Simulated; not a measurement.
PbO (zincblende) at its r2SCAN geometry, run in a PAW code at 2 levels of theory. Values at 0 K without nuclear motion; spin polarisation is off, and the phase may be a hypothetical one.

The DDH-PBE0 input:
```yaml
crystal:
  lattice:
    - [0.0, 2.7987768028, 2.7987768028]
    - [2.7987768028, 0.0, 2.7987768028]
    - [2.7987768028, 2.7987768028, 0.0]
  atoms:
    - { symbol: Pb, position: [0.0, 0.0, 0.0] }
    - { symbol: O, position: [0.25, 0.25, 0.25] }
  host: atoms
kpoints:
  mp_grid: { grid: [6, 6, 6] }
  band_path:
    path:
      - [0.0, 0.0, 0.0]
      - [-0.5, -0.5, 0.0]
      - [-0.375, -0.375, 0.25]
      - [-0.375, 0.0, 0.375]
      - [0.0, 0.0, 0.5]
      - [-0.5, -0.25, 0.25]
      - [0.25, -0.5, -0.25]
      - [0.0, 0.5, 0.5]
    npoints: 1
hamiltonian:
  xc:
    exchange: pbe
    correlation: pbe
    exx: { coeff: inverse_dielectric }
scf:
  occupations: { method: fixed }
  n_extra_bands: 4
output:
  forces: true
  stress: true
  eigenvalues: true
```

Main results, then, where recorded, the levels near the gap in eV from the Fermi energy (columns number the bands from 0), one row a point of the path (Γ, X, U, K, L, W, W, X):
```
Crystal: 2 atoms, lattice volume = 43.846 Å³
Symmetry: 24 space group operations
Space group: F-43m (ITA 216)
```
```
ε∞ on k-mesh 4×4×4 of a primitive cell: xx 7.9341, yy 7.9341, zz 7.9341; 3/Tr ε∞, of that cell with its empty space = 0.12603795202664897
Basis set: ecut = 420 eV, 869 PW (Γ)
Bands: 14, of which v1, the nominal top of the filled ones, is band 10 counted from 1 (9 counted from 0)
k-points: 16 of 216 (time reversal used)
hybrid outer 1: dexx = +1.690e-3 eV, tail = 2.64e-6 eV
hybrid outer 2: dexx = +1.045e-7 eV, tail = 5.61e-9 eV, Δε = 6.49e-4 eV
Free energy (F): -12473.173008 eV
Fermi energy:    7.354565 eV
--- Stress (GPa, compression-positive) ---
        1.323635       0.000000       0.000000
        0.000000       1.323635       0.000000
        0.000000       0.000000       1.323635
  P = ⅓ Tr σ = 1.3236 GPa (13.236 kbar)
```
```tsv
band_6	band_7	band_8	band_9	band_10	band_11	band_12
-7.052	-2.515	-2.515	-2.515	6.156	6.156	6.156
-8.171	-3.803	-3.803	-0.150	1.088	6.825	6.825
-8.125	-4.398	-3.550	-0.219	2.388	4.957	6.704
-8.125	-4.398	-3.550	-0.219	2.388	4.957	6.704
-8.196	-3.005	-3.005	-2.264	3.166	6.364	6.364
-8.111	-4.152	-4.107	0.041	3.165	4.076	6.083
-8.111	-4.152	-4.107	0.041	3.165	4.076	6.083
-8.171	-3.803	-3.803	-0.150	1.088	6.825	6.825
```

With DDH-PBE0 the valence top lies at W and the conduction bottom at X, 1.05 eV higher; the smallest vertical gap, at X, is 1.24 eV.

**Question.** In the first input these blocks are replaced (the band path and keys that only write files left aside):
```yaml
hamiltonian:
  xc: pbe0
```
(crystal.host left out)
What comes out?

**Answer.**
```
Basis set: ecut = 420 eV, 869 PW (Γ)
Bands: 14, of which v1, the nominal top of the filled ones, is band 10 counted from 1 (9 counted from 0)
k-points: 16 of 216 (time reversal used)
hybrid outer 1: dexx = +1.264e-2 eV, tail = 3.16e-5 eV
hybrid outer 2: dexx = +6.605e-7 eV, tail = 7.35e-9 eV, Δε = 3.42e-3 eV
Free energy (F): -12473.232964 eV
Fermi energy:    6.939299 eV
--- Stress (GPa, compression-positive) ---
        0.334056       0.000000       0.000000
        0.000000       0.334056       0.000000
        0.000000       0.000000       0.334056
  P = ⅓ Tr σ = 0.3341 GPa (3.341 kbar)
```
```tsv
band_6	band_7	band_8	band_9	band_10	band_11	band_12
-7.269	-2.783	-2.783	-2.783	7.008	7.008	7.008
-8.500	-4.106	-4.106	-0.161	1.736	7.738	7.738
-8.449	-4.711	-3.848	-0.219	3.069	5.762	7.601
-8.449	-4.711	-3.848	-0.219	3.069	5.762	7.601
-8.533	-3.289	-3.289	-2.329	3.878	7.219	7.219
-8.433	-4.447	-4.428	0.042	3.881	4.840	6.935
-8.433	-4.447	-4.428	0.042	3.881	4.840	6.935
-8.500	-4.106	-4.106	-0.161	1.736	7.738	7.738
```
With PBE0 the valence top lies at W and the conduction bottom at X, 1.69 eV higher; the smallest vertical gap, at X, is 1.90 eV. The mean stress, +0.3 GPa, is small, and the program warns that its thresholds are loose for a hybrid's stress.

Totals of different functionals can't be compared.

Spin-orbit coupling is left out; in compounds of Pb, Bi, Tl or Hg it can lower a gap by up to about 1 eV, split its edges or invert the bands.

The meshes of the hybrids are coarse, so their gaps aren't converged to the digits shown.

Cost: 6 timed runs behind this (inputs of 2 atoms) took 1.6 to 64 s of wall time each (median 12 s), on 2 threads of Arm Neoverse V2. Among them: PBE band structure, 1.6 s; PBE relaxation, 8.1 s; r2SCAN relaxation, 8.6 s; PBE0 single point, 49 s. Launch command: `dft run input.yaml --threads 2 --pin off --max-ram 2211MiB --backend cpu --events-out ev --progress --plain --runs-dir out`. This isn't a like-for-like benchmark. The machines were shared with other jobs. The program was a development build.
